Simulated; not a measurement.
Crystal: TePt.

```
Pt Te
1.0
     3.95488    0.00000    0.00000
    -1.97744    3.42502    0.00000
     0.00000    0.00000    3.85976
Pt Te
1 1
Cartesian
  0.0000 0.0000 0.0000
  1.9774 1.1417 1.9299
```

Measurements of this composition are mostly on another form, of space group No. 166.

* Program: an electronic-structure code
* Task: relaxation of cell and atoms
* Functional: PBE0
* Potentials or basis: built-in PAW
* Cutoff: 420 eV (not typed: the program's choice for these potentials)
* k mesh: 4 × 4 × 4
* Occupations: fermi-dirac, width 0.05 eV
* Spin: no spin polarisation

At the start: volume 26.14 Å³/atom.

Question: How do energy, volume and symmetry change on relaxing?

Answer: It ends after 6 steps and the volume is 21.86 Å³/atom (-16.4 %); space group P-6m2 (No. 187, to 0.05 Å).

Step by step:
| step | energy change (eV) | largest force (eV/Å) | volume (Å³) |
| --- | --- | --- | --- |
| 1 | 0.0000 | 0.0000 | 52.28 |
| 2 | -0.4405 | 0.0000 | 46.80 |
| 3 | -0.5556 | 0.0000 | 43.13 |
| 4 | -0.5609 | 0.0000 | 43.84 |
| 5 | -0.5614 | 0.0000 | 43.73 |
| 6 | -0.5587 | 0.0000 | 43.73 |

Final structure:
```yaml
crystal:
  lattice:
    - [3.83155, 0.00000, 0.00000]
    - [-1.91578, 3.31822, 0.00000]
    - [0.00000, 0.00000, 3.43952]
  atoms:
    - { symbol: Pt, position: [0.00000, 0.00000, 0.00000] }
    - { symbol: Te, position: [0.66667, 0.33333, 0.50000] }
```

Caveat: the k mesh is coarse (spacing up to 0.46 Å⁻¹), so the values aren't converged, least of all with exact exchange; the volume moved by over 15 %; the plane-wave basis is chosen anew once the cell has moved, so the energies of steps on either side of that aren't comparable; the PAW data sets come from PBE, with cores solved anew for the run's functional, which leaves a small shift of forces and pressure.

The PBE0 cell relaxation behind this (2 atoms in its input) took 32 s on one NVIDIA H100 GPU, with 2 threads of AMD EPYC 7R13 (Zen 3). The host was shared with other jobs. The program was a development build.
